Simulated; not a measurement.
A free-standing Janus 2H monolayer of CdBrI at its r2SCAN geometry, run at 4 levels of theory. Note: simulated data, non-magnetic, for a generated structure that need not be the stable one.

The LDA input:
```yaml
crystal:
  lattice:
    - [4.0305420957, 0.0, 0.0]
    - [-2.0152710479, 3.4905518459, 0.0]
    - [0.0, 0.0, 30.7901131168]
  atoms:
    - { symbol: Cd, position: [0.3333333333, 0.6666666667, 0.2949865284] }
    - { symbol: Br, position: [0.6666666667, 0.3333333333, 0.349502261] }
    - { symbol: I, position: [0.6666666667, 0.3333333333, 0.2324160761] }
  periodic: [true, true, false]
kpoints:
  mp_grid: { grid: [12, 12, 1] }
  band_path:
    path: [[0.0, 0.0, 0.0], [0.5, 0.0, 0.0], [0.3333333333, 0.3333333333, 0.0]]
    npoints: 1
hamiltonian:
  xc: lda
scf:
  occupations: { method: fixed }
  n_extra_bands: 4
output:
  forces: true
  stress: true
  eigenvalues: true
```

Main results, then, where recorded, the levels near the gap in eV from the Fermi energy (columns number the bands from 0), one row a point of the path (Γ, M, K):
```
Crystal: 3 atoms, lattice volume = 433.180 Å³
Symmetry: 6 space group operations
Space group: P3m1 (ITA 156)
```
```
Basis set: ecut = 420 eV, 8503 PW (Γ)
k-points: 19 of 144 (time reversal used)
SCF 1 converged in 8 iterations: F = -18169.036880 eV  dr2 = 2.69e-8
Free energy (F): -18169.036880 eV
Fermi energy:    -6.330525 eV
--- Forces (eV/Å), atoms counted from 1 ---
  atom   1  Cd      0.00000      0.00000    -0.02193
  atom   2  Br      0.00000      0.00000    -0.39044
  atom   3  I       0.00000      0.00000      0.41227
--- 2D stress c σ (N/m, compression-positive) ---
       -1.951158       0.000000       0.000000
        0.000000      -1.951158       0.000000
        0.000000       0.000000       0.000000
  P = ½ c Tr σ = -1.9512 N/m
```
```tsv
band_17	band_18	band_19	band_20	band_21	band_22	band_23	band_24
-1.521	-1.220	-1.220	0.000	0.000	1.611	4.641	5.786
-3.041	-2.859	-1.869	-0.710	-0.635	1.872	4.024	5.522
-3.123	-2.658	-2.600	-1.845	-0.605	2.409	4.013	7.067
```

The LDA gap is direct at Γ: 1.61 eV.

**Question.** Another run on the same cell gave
```
Basis set: ecut = 420 eV, 8503 PW (Γ)
k-points: 7 of 36 (time reversal used)
SCF 1 stopped early in 4 iterations: F = -18552.325902 eV  dr2 = 1.49e-4
SCF 2 stopped early in 7 iterations: F = -18562.738307 eV  dr2 = 3.61e-6
hybrid outer 1: dexx = +1.303e-2 eV, tail = 4.82e-5 eV
SCF 3 converged in 6 iterations: F = -18562.738491 eV  dr2 = 1.18e-10
hybrid outer 2: dexx = +5.389e-7 eV, tail = 3.18e-8 eV, Δε = 3.60e-3 eV, ΔF = 1.90e-2 eV/Å
SCF 4 converged in 2 iterations: F = -18562.738491 eV  dr2 = 1.53e-10
hybrid outer 3: dexx = +4.247e-10 eV, tail = 3.53e-10 eV, Δε = 1.73e-4 eV, ΔF = 3.12e-4 eV/Å
Free energy (F): -18562.738491 eV
Fermi energy:    -6.763768 eV
--- Forces (eV/Å), atoms counted from 1 ---
  atom   1  Cd      0.00000      0.00000    -0.00840
  atom   2  Br      0.00000      0.00000    -0.05293
  atom   3  I       0.00000      0.00000      0.06127
--- 2D stress c σ (N/m, compression-positive) ---
        0.045940       0.000000       0.000000
        0.000000       0.045940       0.000000
        0.000000       0.000000       0.000000
  P = ½ c Tr σ = 0.0459 N/m
```
```tsv
band_17	band_18	band_19	band_20	band_21	band_22	band_23	band_24
-1.670	-1.427	-1.427	0.000	0.000	2.736	5.778	6.412
-3.293	-3.131	-2.097	-0.808	-0.706	3.000	5.039	6.661
-3.380	-2.895	-2.860	-2.029	-0.695	3.573	5.023	8.296
```
Which level of theory and mesh gave it?

**Answer.** It is HSE06, judged by the exchange loop and the size of the gap (a near hybrid could fit too), on 6×6×1; the blocks that differ from the first input, but for the band path:
```yaml
kpoints:
  mp_grid: { grid: [6, 6, 1] }
hamiltonian:
  xc: hse06
```
HSE06 gives a direct gap of 2.74 eV at Γ. The mean stress, 0.0 N/m, is small, and the program warns that its thresholds are loose for a hybrid's stress.

HSE06+SOC. Against the first input these blocks differ (the band path and keys that only write files left aside):
```yaml
kpoints:
  mp_grid: { grid: [6, 6, 1] }
hamiltonian:
  xc: hse06
scf:
  occupations: { method: fixed }
  n_extra_bands: 8
magnetization:
  noncollinear: true
  spin_orbit: true
output:
  eigenvalues: true
```

```
Basis set: ecut = 420 eV, 8503 PW (Γ)
k-points: 7 of 36 (time reversal used)
SCF 1 stopped early in 7 iterations: F = -18558.425746 eV  dr2 = 3.52e-5
Exchange kernel: α = 0.2500, screened, ω = 0.2079 Å⁻¹, Wigner–Seitz truncation, v(0) = 1046.7954 eV·Å³, q-mesh 6×6×1
SCF 2 stopped early in 5 iterations: F = -18559.000776 eV  dr2 = 6.02e-6
hybrid outer 1: dexx = +1.326e-2 eV, tail = 5.53e-5 eV
SCF 3 converged in 4 iterations: F = -18559.000958 eV  dr2 = 4.75e-8
hybrid outer 2: dexx = +4.469e-7 eV, tail = 1.28e-7 eV, Δε = 3.60e-3 eV
Free energy (F): -18559.000958 eV
Fermi energy:    -6.356287 eV
```
```tsv
band_34	band_35	band_36	band_37	band_38	band_39	band_40	band_41	band_42	band_43	band_44	band_45	band_46	band_47	band_48	band_49
-2.338	-2.338	-1.846	-1.846	-1.630	-1.630	-0.775	-0.775	0.000	0.000	2.359	2.359	5.368	5.368	5.996	5.996
-3.861	-3.861	-3.431	-3.431	-2.520	-2.520	-1.368	-1.368	-0.911	-0.911	2.611	2.611	4.640	4.640	6.256	6.256
-3.971	-3.689	-3.643	-3.407	-3.131	-3.050	-2.596	-2.197	-1.104	-1.052	3.068	3.293	4.621	4.624	7.794	7.962
```

The HSE06+SOC gap is direct at Γ: 2.36 eV.

**Question.** In the first input these blocks are replaced (the band path and keys that only write files left aside):
```yaml
kpoints:
  mp_grid: { grid: [6, 6, 1] }
hamiltonian:
  xc: pbe0
```
What comes out?

**Answer.**
```
Basis set: ecut = 420 eV, 8503 PW (Γ)
k-points: 7 of 36 (time reversal used)
SCF 1 stopped early in 4 iterations: F = -18552.326048 eV  dr2 = 1.49e-4
SCF 2 stopped early in 7 iterations: F = -18561.104487 eV  dr2 = 5.08e-6
hybrid outer 1: dexx = +1.887e-2 eV, tail = 6.13e-5 eV
SCF 3 converged in 6 iterations: F = -18561.104779 eV  dr2 = 1.04e-10
hybrid outer 2: dexx = +1.115e-6 eV, tail = 4.82e-8 eV, Δε = 4.44e-3 eV, ΔF = 2.35e-2 eV/Å
SCF 4 converged in 2 iterations: F = -18561.104779 eV  dr2 = 2.00e-10
hybrid outer 3: dexx = +7.422e-10 eV, tail = 4.64e-10 eV, Δε = 1.95e-4 eV, ΔF = 4.30e-4 eV/Å
Free energy (F): -18561.104779 eV
Fermi energy:    -7.120314 eV
--- Forces (eV/Å), atoms counted from 1 ---
  atom   1  Cd      0.00000      0.00000    -0.00908
  atom   2  Br      0.00000      0.00000    -0.06082
  atom   3  I       0.00000      0.00000      0.06986
--- 2D stress c σ (N/m, compression-positive) ---
       -0.008855       0.000000       0.000000
        0.000000      -0.008855       0.000000
        0.000000       0.000000       0.000000
  P = ½ c Tr σ = -0.0089 N/m
```
```tsv
band_17	band_18	band_19	band_20	band_21	band_22	band_23	band_24
-1.701	-1.444	-1.444	0.000	0.000	3.413	6.441	6.972
-3.343	-3.174	-2.125	-0.827	-0.717	3.703	5.729	7.365
-3.438	-2.933	-2.905	-2.067	-0.713	4.289	5.722	9.011
```
The PBE0 gap is direct at Γ: 3.41 eV. The mean stress, 0.0 N/m, is small, and the program warns that its thresholds are loose for a hybrid's stress.

The hybrids run on coarser meshes, which limits their stresses and small splittings of levels.

Totals of different functionals, or with and without spin-orbit coupling, can't be compared.

Only the levels marked +SOC include spin-orbit coupling.

The meshes of the hybrids are coarse, so their gaps aren't converged to the digits shown.

For some runs the program warns that the potential is rough where the density is thin, which bears on empty states near the vacuum.

Cost: 7 timed runs behind this (inputs of 3 atoms) took 3.2 s to 6 min of wall time each (median 18 s), on 4 threads of AMD EPYC 9R45 (Zen 5). Of these: LDA single point, 3.2 s; PBE band structure, 3.5 s; r2SCAN relaxation, 12 s; PBE relaxation, 18 s; HSE06 single point, 93 s; PBE0 single point, 93 s. Launch command: `dft run input.yaml --threads 4 --pin off --max-ram 5529MiB --backend cpu --events-out ev --progress --plain --runs-dir out`. This isn't a like-for-like benchmark. The hosts were shared with other jobs. The program was a development build.
